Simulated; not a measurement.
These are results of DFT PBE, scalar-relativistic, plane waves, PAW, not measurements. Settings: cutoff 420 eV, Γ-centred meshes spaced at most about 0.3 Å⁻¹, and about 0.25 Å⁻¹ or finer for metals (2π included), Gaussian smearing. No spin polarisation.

Each guess is relaxed in cell and atoms at zero pressure, on a coarse mesh first where it starts far from rest and then on a converged one. The steps can't lower the symmetry of the start, but it can rise. Energies are static (0 K, no zero-point motion).

Two unrelaxed guesses for Ga₂TeO₂:

A.

```cif
data_structure
_symmetry_space_group_name_H-M 'I4/mmm'
_symmetry_Int_Tables_number 139
_cell_length_a 4.4649
_cell_length_b 4.4649
_cell_length_c 10.6486
_cell_angle_alpha 90.000
_cell_angle_beta 90.000
_cell_angle_gamma 90.000
_cell_volume 212.29
loop_
_atom_site_label
_atom_site_type_symbol
_atom_site_symmetry_multiplicity
_atom_site_Wyckoff_symbol
_atom_site_fract_x
_atom_site_fract_y
_atom_site_fract_z
_atom_site_occupancy
Ga1 Ga 4 e 0.00000 0.00000 0.38800 1
Te1 Te 2 a 0.00000 0.00000 0.00000 1
O1 O 4 d 0.00000 0.50000 0.25000 1
```

B.

```cif
data_structure
_symmetry_space_group_name_H-M 'P4/mmm'
_symmetry_Int_Tables_number 123
_cell_length_a 4.3546
_cell_length_b 4.3546
_cell_length_c 5.0980
_cell_angle_alpha 90.000
_cell_angle_beta 90.000
_cell_angle_gamma 90.000
_cell_volume 96.67
loop_
_atom_site_label
_atom_site_type_symbol
_atom_site_symmetry_multiplicity
_atom_site_Wyckoff_symbol
_atom_site_fract_x
_atom_site_fract_y
_atom_site_fract_z
_atom_site_occupancy
Ga1 Ga 2 h 0.50000 0.50000 0.33487 1
Te1 Te 1 c 0.50000 0.50000 0.00000 1
O1 O 2 e 0.50000 0.00000 0.50000 1
```

Question: Which guess leads to the lower structure, and by how much?

Answer: A ends lower, by 0.47 eV/atom. A: I4/mmm at 21.2 Å³/atom → I4/mmm at 16.0 Å³/atom; B: P4/mmm at 19.3 Å³/atom → P4/mmm at 19.6 Å³/atom. Counting O or Te atoms around Ga (for each partner element, those within 1.25 times its shortest distance or 1.15 times the sum of covalent radii, where it is the nearest in units of that sum or under 1.3; a plus sign parts groups by distance over the sum of covalent radii), the end of A has Ga 4+4+1 and the end of B has Ga 5. End of A. Conventional cell: a = 3.591 Å, c = 12.412 Å. Around Ga lie 4 O at 2.02 Å, 4 Ga at 3.14 Å, 4 Te at 3.34 Å, 4 Ga at 3.59 Å and 1 Te at 4.03 Å; around Te lie 8 Ga at 3.34 Å, 8 O at 3.59 Å and 4 Te at 3.59 Å; O has 4 Ga at 2.02 Å, 4 O at 2.54 Å, 4 Te at 3.59 Å and 4 O at 3.59 Å. End of B. Conventional cell: a = 3.474 Å, c = 8.109 Å. Around Ga lie 4 O at 2.12 Å, 1 Ga at 2.43 Å and 1 Te at 2.84 Å; around Te lie 2 Ga at 2.84 Å and 4 Te at 3.47 Å; O has 4 Ga at 2.12 Å and 4 O at 2.46 Å.

Ends held by symmetry can be saddle points. Neither end is the lowest form computed: that has space group P6_3/mmc (No. 194) and lies 32 meV/atom below the better end. Weakly bound directions are ill-defined at this level, which has no dispersion term (I4/mmm), and this can change margins and order among such cells. These runs have no spin–orbit coupling, which can matter for Te. Some types were kept out of the candidates beforehand, so the set may lack a known form.
